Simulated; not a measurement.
**Cs2ThCl6: input and output**

The input, for the program (plane waves, PAW):

```yaml
crystal:
  lattice:
    - [6.829894, 0.41107, 0.102642]
    - [0.401449, 7.190242, -0.438954]
    - [-0.445835, 1.206395, 6.681054]
  atoms:
    - { symbol: Th, position: [0.731362, 0.117089, 0.923965] }
    - { symbol: Cl, position: [0.844231, 0.401667, 0.544689] }
    - { symbol: Cl, position: [0.845884, 0.054154, 0.474368] }
    - { symbol: Cl, position: [0.156119, 0.249099, 0.811914] }
    - { symbol: Cl, position: [0.464241, 0.560687, 0.450949] }
    - { symbol: Cl, position: [0.676948, 0.774959, 0.622006] }
    - { symbol: Cl, position: [0.847631, 0.519308, 0.058026] }
    - { symbol: Cs, position: [0.325175, 0.122499, 0.359645] }
    - { symbol: Cs, position: [0.308572, 0.668829, 0.946998] }
kpoints:
  mp_grid: { grid: [3, 3, 3], shift: [0.5, 0.5, 0.5] }
magnetization:
  spin_polarized: false
scf:
  occupations: { method: fermi_dirac }
  lower_state_search: "off"
  max_iter: 200
hamiltonian:
  pseudopotentials: { kind: paw }
  xc: pbe
basis:
  ecutwfc: 420
  fft_grid_basis: typed
output:
  forces: true
  stress: true
  eigenvalues: true
  populations: true
  elf: true
  write_potential: true
  volumetric_format: npy
  dos:
    e_range: [-12, 8]
    de: 0.05
    projected: { site_lists: { Cl: [Cl], Cs: [Cs], Th: [Th] } }
checkpoint:
  read: saved_state
```

The saved state is an earlier solution for the same cell, perhaps on another mesh. 

Excerpt of what it printed:

```
SCF iter   1: F=—  Δρ=5.80e-4  dr2=2.94e-3
SCF iter   2: F=—  Δρ=2.15e-4  dr2=2.64e-4
SCF iter   3: F=—  Δρ=1.23e-4  dr2=9.01e-5
SCF iter   4: F=—  Δρ=3.46e-5  dr2=8.73e-6
SCF iter   5: F=—  Δρ=2.20e-5  dr2=2.86e-6
SCF iter   6: F=—  Δρ=1.35e-5  dr2=1.07e-6
SCF iter   7: F=—  Δρ=7.07e-6  dr2=2.62e-7
SCF iter   8: F=-31058.5197 eV  Δρ=3.80e-6  dr2=6.31e-8
Free energy (F): -31058.5197 eV
Harris-Foulkes:  -31058.5197 eV  (|F-HF|=2.84e-8)
Internal energy: -31058.1343 eV  (E = F + TS)
E sigma→0 (E₀):  -31058.3270 eV
Entropy (-TS):   -0.3854 eV (-42.824 meV/atom)
Fermi energy:    4.4856 eV
--- Per-component energies (eV) ---
  E_band       = -344.9655
  E_kinetic    = 1467.9824
  E_local      = -2907.4707  (includes V_loc(G=0)·N_el)
  E_nonlocal   = 401.7291
  E_hartree    = 959.6830
  E_xc         = -1372.3660
  E_vxc        = -1152.1774  (∫ρ·V_xc dr)
  E_paw        = -26142.1859  (= ΣΔE_a)
  E_vpaw       = -74.3974  (= ΣTr[D̂ρ^β])
  E_aug_tail   = 0.0005  (compensation charges beyond the density's cutoff)
  E_ewald      = -3465.5067
  E_smearing   = -0.3854  (= −TS)
--- Forces (eV/Å), atoms counted from 1 ---
  atom   1  Th     2.2269     1.4104    -2.6527
  atom   2  Cl     0.0234     0.2293     1.1696
  atom   3  Cl     0.5486    -0.1308    -1.1269
  atom   4  Cl     0.9940    -1.2335     1.3495
  atom   5  Cl    -2.2912    -0.7348    -1.0365
  atom   6  Cl    -0.3937     1.5466     2.2359
  atom   7  Cl    -0.6885    -1.0708    -0.0857
  atom   8  Cs    -0.3192     0.2173     0.2850
  atom   9  Cs    -0.1006    -0.2337    -0.1381
--- Stress (GPa, compression-positive) ---
        1.1220      -0.7013       1.3612
       -0.7013       0.0812      -0.8246
        1.3612      -0.8246      -2.8809
  P = ⅓ Tr σ = -0.5592 GPa (-5.592 kbar)
```

Origin: a disordered cell, so it need not be a known compound. Caveats: many states at the Fermi level without spin polarisation, so a magnetic state may lie lower; the k mesh is coarse if the cell is a metal; atoms or cell far from equilibrium.

Cost: the run behind this (9 atoms in its input) took 41 s of wall time on 2 threads (processor not recorded). The program was a development build.
